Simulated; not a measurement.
Surface calculation: hcp Mg (0001), 3 layers

The slab is cut from the hcp crystal, the stable phase, as relaxed on PAW files (22.96 Å³/atom), with 16 Å of vacuum and a dipole correction:

```
Mg
1.0
     3.19987    0.00000    0.00000
    -1.59994    2.77117    0.00000
     0.00000    0.00000   21.17840
Mg
3
Cartesian
  0.0000 0.0000 8.0000
  0.0000 1.8474 10.5892
  0.0000 0.0000 13.1784
```

Computed with an electronic-structure code; functional PBE, scalar-relativistic. Settings: a Γ-centred 12×12×1 k mesh, Fermi–Dirac smearing of 0.05 eV, no spin polarisation. Methods: LAPW: all electrons, basis error target 1 meV/atom; PAW: frozen-core files, cutoff 420 eV.

The bulk energy comes from a cell in the slab's orientation on a 12×12×7 mesh. The surface energy is (E(slab) − N·E(bulk))/2A at zero smearing, the mean of both faces; thin slabs carry quantum-size effects.

The cell is 1×1, so reconstructions are forbidden, and in slabs of four or five layers the relaxations can be far larger than at a real surface.

Question: As cut, the LAPW slab lies 0.641 eV above 3 atoms of bulk. What surface energy is that?

Answer: Over two faces of 8.87 Å² it is 36.2 meV/Å², and times 16.02 J/m² per eV/Å² that gives γ = 0.579 J/m².

Question: What do relaxation and the other method give, and what work function comes out?

Answer: 

```csv
method,γ as cut (J/m²),γ relaxed (J/m²),Φ as cut (eV),Φ relaxed (eV)
LAPW,0.579,0.578,3.74,3.76
PAW,0.579,0.578,3.74,3.76
```

Question: How do the spacings between the planes relax?

Answer: From the bottom face up: d12 +1.7 % of 2.589 Å, d23 +1.7 % of 2.589 Å.

Question: What changes if the images along the normal are cut off in place of the dipole correction?

Answer: LAPW then gives: no gap, work function 3.76 eV; PAW: no gap, work function 3.76 eV.

Question: A field of 0.1 V/Å is applied along the normal, atoms held. What follows?

Answer: LAPW finds an induced dipole of 0.0449 e·Å a cell (PAW 0.0449), that is 9.17 Å for 4πα over the area, against 5.26 Å between the outer atoms.

Question: A 1s core hole is made on one atom of each kind in every 1×1 cell (PAW hole dataset, neutral cell, valence without spin). What does it cost by layer?

Answer: layer 1 1301.36 eV, layer 2 1301.20 eV. Shifts between layers mean more than the absolute values, and a whole layer of holes screens otherwise than one hole.

Question: In the relaxed 1×1 cell, replace the outer, then the middle Mg by Al, which changes a whole layer. What shift does this Z+1 picture give?

Answer: E(outer) − E(middle) = +0.12 eV by LAPW and +0.12 eV by PAW; a positive value puts the surface line at higher binding energy.

Time and hardware: 15 timed runs behind this (inputs of 2 to 3 atoms) took 1.7 to 15 s of wall time each (median 7.1 s), on one thread of Arm Neoverse V2. Launch command: `dft run input.yaml --threads 1 --pin off --max-ram 3584MiB --backend cpu --events-out ev --progress --plain --runs-dir out`. The hosts were shared with other jobs. The program was a development build.
